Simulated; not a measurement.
An input and the part of its output that reports the observables at the nuclei.

The cell is a COD entry, its atoms then relaxed with PBE in this cell.

```yaml
crystal:
  lattice:
    - [5.007, 0.0, 0.0]
    - [-2.5035, 4.3361891967, 0.0]
    - [0.0, 0.0, 9.642]
  atoms:
    - { symbol: Li, position: [0.3333333333, 0.6666666667, 0.25] }
    - { symbol: Li, position: [0.6666666667, 0.3333333333, 0.75] }
    - { symbol: Ca, position: [0.0, 0.0, 0.0] }
    - { symbol: Ca, position: [0.0, 0.0, 0.5] }
    - { symbol: Al, position: [0.6666666667, 0.3333333333, 0.25] }
    - { symbol: Al, position: [0.3333333333, 0.6666666667, 0.75] }
    - { symbol: F, position: [0.3749833984, 0.0274233262, 0.1422917147] }
    - { symbol: F, position: [0.9725766738, 0.3475600722, 0.1422917147] }
    - { symbol: F, position: [0.6524399278, 0.6250166016, 0.1422917147] }
    - { symbol: F, position: [0.9725766738, 0.6250166016, 0.3577082853] }
    - { symbol: F, position: [0.6524399278, 0.0274233262, 0.3577082853] }
    - { symbol: F, position: [0.3749833984, 0.3475600722, 0.3577082853] }
    - { symbol: F, position: [0.6250166016, 0.9725766738, 0.8577082853] }
    - { symbol: F, position: [0.0274233262, 0.6524399278, 0.8577082853] }
    - { symbol: F, position: [0.3475600722, 0.3749833984, 0.8577082853] }
    - { symbol: F, position: [0.0274233262, 0.3749833984, 0.6422917147] }
    - { symbol: F, position: [0.3475600722, 0.9725766738, 0.6422917147] }
    - { symbol: F, position: [0.6250166016, 0.6524399278, 0.6422917147] }
kpoints:
  mp_grid: { grid: [6, 6, 3] }
scf:
  occupations: { method: fermi_dirac, width: 0.02 }
hamiltonian:
  xc: r2scan
  pseudopotentials: { kind: paw }
output:
  forces: true
  stress: true
  populations: true
  efg:
    quadrupole_moments_barn: { Li: -0.0401, Ca: -0.0408, Al: 0.1466 }
    contact_densities: true
  write_density: true
  write_potential: true
  elf: true
  volumetric_format: npy
```

```sh
dft run input.yaml --threads 1 --pin off --max-ram 2560MiB --backend cpu --events-out ev --progress --plain --runs-dir out
```

Of the output, the block on the nuclei alone is shown; the set-up, the SCF iterations, energies, forces and stress are cut. One atom of each set with nearly equal values is shown.

```
--- PAW observables at the nuclei: V_zz in 10²¹ V/m², potentials from the cell's mean, atoms counted from 1 ---
  atom   1  Li V_zz =    -0.007419   η = 0.0000   by run symmetry: allowed   C_q = +0.0072 MHz
            electrostatic potential = -168.405469 V   contact ρ = 94.006035 e/Å³
  atom   3  Ca V_zz =    -0.980194   η = 0.0000   by run symmetry: allowed   C_q = +0.9670 MHz
            electrostatic potential = -2211.672716 V   contact ρ = 41202.879574 e/Å³
  atom   5  Al V_zz =    +0.081183   η = 0.0000   by run symmetry: allowed   C_q = +0.2878 MHz
            electrostatic potential = -1224.551456 V   contact ρ = 10059.347824 e/Å³
  atom   7  F  V_zz =    +6.194503   η = 0.4434   by run symmetry: allowed
            electrostatic potential = -736.051916 V   contact ρ = 3118.965472 e/Å³
```

The run took 22 s of wall time (22 s of CPU time) and 1.2 GiB at its peak, on 1 thread of Intel Xeon 6975P-C (Granite Rapids) (x86_64; 16 cores open to the job, memory cap 2.5 GiB, no GPU), a shared host with a load of 0.3 a core.

With these PAW files V_zz is typically within 2 to 3 % of all-electron values, but misses above 10 % occur on Al.
